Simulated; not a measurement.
Theory: DFT PBE, scalar-relativistic, plane waves, PAW. All cells share a 420 eV cutoff and Γ-centred k meshes spaced at most about 0.3 Å⁻¹ (about 0.25 or finer for metals, 2π included). No spin polarisation.

All energies are static (0 K, no zero-point motion).

Two forms of HfSiW3 were relaxed alike.

A. Space group I4mm (No. 107), tetragonal, a = 3.775 Å, c = 12.429 Å. Hf is surrounded by 4 Si at 2.84 Å, 4 W at 3.07 Å, 4 W at 3.35 Å and 4 Hf at 3.77 Å; Si is surrounded by 5 W at 2.50–2.60 Å and 4 Hf at 2.84 Å; around W on a site of symmetry 2mm lie 2 Si at 2.60 Å, 6 W at 2.67–2.70 Å and 2 Hf at 3.35 Å; W on a site of symmetry 4mm is surrounded by 1 Si at 2.50 Å, 4 W at 2.70 Å and 4 Hf at 3.07 Å.

B. Space group Cmmm (No. 65), orthorhombic, a = 4.437 Å, b = 22.882 Å, c = 3.260 Å. Hf is surrounded by 4 Si at 2.80 Å, 2 W at 2.92 Å, 2 Hf at 3.03 Å, 2 Si at 3.05 Å, 2 Hf at 3.26 Å and 2 W at 3.35 Å; Si has 2 W at 2.58 Å, 4 Hf at 2.80 Å, 2 W at 2.93 Å, 2 Hf at 3.05 Å and 2 Si at 3.26 Å; W on a site of symmetry mmm is surrounded by 8 W at 2.75–2.79 Å and 6 W at 3.11–3.26 Å; W on a site of symmetry m2m is surrounded by 6 W at 2.75–2.79 Å, 2 Hf at 2.92 Å, 2 Si at 2.93 Å and 4 W at 3.17–3.26 Å; W on a second site of symmetry m2m is surrounded by 2 Si at 2.58 Å, 6 W at 2.72–2.75 Å, 4 W at 3.11–3.26 Å and 2 Hf at 3.35 Å; 1 more site not described.

Problem. Which form is favoured at zero pressure, and by what margin per atom?

Solution. B is lower, by 0.33 eV/atom. A has space group I4mm (No. 107), 17.7 Å³/atom and no gap on its mesh; B has space group Cmmm (No. 65), 16.5 Å³/atom and no gap. Counting Hf or W atoms around Si (for each partner element, those within 1.25 times its shortest distance or 1.15 times the sum of covalent radii, where it is the nearest in units of that sum or under 1.3), A has Si 9 and B has Si 10. The denser one is the lower, and pressure would at first widen the difference. Both come from invented guesses.

Spin–orbit coupling, which can matter for Hf and W, is left out. Cells relaxed within their symmetry can be saddle points.
